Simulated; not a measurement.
A relaxed cell of MgZnO2 is given with its symmetry left out. The cell was found from a structure generator's guess, not taken from experiment.

These are results of DFT PBE, scalar-relativistic, plane waves, PAW, not measurements. Cutoff 420 eV, Γ-centred mesh, Gaussian smearing, no spin polarisation.

```
Mg Zn O
1.0
     3.28115    0.00000    0.00000
     0.00000    3.28115    0.00000
     0.00000    0.00000    4.54964
Mg Zn O
1 1 2
Direct
  0.00000 0.00000 0.00000
  0.50000 0.50000 0.50000
  0.50000 0.00000 0.24605
  0.00000 0.50000 0.75395
```

The zero of energy is the elements' standard structures at the same level (O₂ as a molecule); no fitted shifts are applied.

Question: Find its symmetry and describe it.

Answer: P-4m2 (No. 115), with Mg and Zn ordered on zinc blende sites. Conventional cell: a = 3.281 Å, c = 4.550 Å. Mg is surrounded by 4 O at 1.99 Å; Zn is surrounded by 4 O at 2.01 Å; O is surrounded by 2 Mg at 1.99 Å and 2 Zn at 2.01 Å.

Question: How far does it lie from the elements in energy?

Answer: −2.013 eV/atom. It lies below the elements, which doesn't yet make it stable against other compounds or structures.

Question: Is it a metal?

Answer: No, the gap on the 8×8×6 mesh is 1.90 eV.

The last run used an 8×8×6 mesh (in the run's order of axes) for its 4-atom cell and Gaussian smearing of 0.02 eV. Kohn–Sham gaps at this level usually fall short of measured ones. Symmetry constrained the relaxation, so the result can be a saddle point.

Wall time of the runs with 4 atoms in the input, where recorded: PBE single point, 2.9 s; PBE cell relaxation, 70 s. They ran on one thread of Intel Xeon at 2.7 GHz. Launch command: `dft run input.yaml --threads 1 --pin off --max-ram 2560MiB --backend cpu --events-out ev --progress --plain --runs-dir out`. The times give a sense of scale, and aren't a controlled comparison. The hosts were shared, and the program was a development build.
